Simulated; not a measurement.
## Polymorphs of Ge5Pd

The calculation used DFT PBE, scalar-relativistic, plane waves, PAW. All cells share a 420 eV cutoff and Γ-centred k meshes spaced at most about 0.3 Å⁻¹ (about 0.25 or finer for metals, 2π included). No spin polarisation.

Energies over the elements count from the elements' standard structures at the same level, with no fitted energy shifts.

Temperature and zero-point effects are left out. Only the structures computed here compete, so a lower one can exist.

Invented guesses were relaxed alike, and ends that match in structure were merged. ΔE counts from the first row. Coordination counts Ge atoms around Pd (those within 1.25 times the shortest such distance or 1.15 times the sum of covalent radii; a plus sign parts nearer from farther groups; the shortest distance is added where it is long for a bond). The ends were matched against large subsets of the Crystallography Open Database and the Materials Project, so a missing match doesn't prove that a structure is unreported.

| # | reached from | type and space group | atoms | Å³/atom | coordination | ΔE (meV/atom) | gap on mesh (eV) | in databases |
| --- | --- | --- | --- | --- | --- | --- | --- | --- |
| 1 | random cell | P6/mmm (No. 191) | 6 | 18.2 | Pd 8 | 0 | 0.00 | no match |
| 2 | Mg5Cd type (P-6m2) | P-6m2 (No. 187) | 6 | 18.5 | Pd 6 | 66 | 0.00 | no match |
| 3 | Be5Au type (F-43m) | F-43m (No. 216) | 6 | 19.5 | Pd 16 from 3.2 Å | 307 | 0.00 | no match |
| 4 | GdRh5 type (P6/mmm) | P6/mmm (No. 191) | 6 | 20.2 | Pd 6+12 | 324 | 0.00 | no match |

The lowest: Space group P6/mmm (No. 191), hexagonal, a = 4.862 Å, c = 5.322 Å. Around Ge on a site of symmetry -6m2 lie 8 Ge at 2.66–2.81 Å; Ge on a second site of symmetry -6m2 is surrounded by 5 Ge at 2.66–2.81 Å and 3 Pd at 2.81 Å; Ge on a site of symmetry 6/mmm has 2 Pd at 2.66 Å and 6 Ge at 2.81 Å; around Pd lie 8 Ge at 2.66–2.81 Å. Its energy over the elements is +0.08 eV/atom. A positive value: parting into the elements would lower its energy. An observed structure of this formula, if there is one, may be missing.

```
Ge Pd
1.0
     4.86219    0.00000    0.00000
    -2.43110    4.21078    0.00000
     0.00000    0.00000    5.32240
Ge Pd
5 1
Direct
  0.33333 0.66667 0.50000
  0.66667 0.33333 0.50000
  0.33333 0.66667 0.00000
  0.66667 0.33333 0.00000
  0.00000 0.00000 0.50000
  0.00000 0.00000 0.00000
```

The second: Space group P-6m2 (No. 187), hexagonal, a = 3.024 Å, c = 13.995 Å. Ge on a site of symmetry 3m is surrounded by 3 Pd at 2.69 Å and 9 Ge at 3.02–3.04 Å; Ge on a second site of symmetry 3m is surrounded by 12 Ge at 3.02–3.04 Å; around Ge on a site of symmetry -6m2 lie 12 Ge at 3.02–3.03 Å; Pd has 6 Ge at 2.69 Å and 6 Pd at 3.02 Å. Counting Ge atoms around Pd, the first has Pd 8 and the second has Pd 6. Cells relaxed within their symmetry can be saddle points. Some candidate types were left out of the draw beforehand, so a known form may be missing.
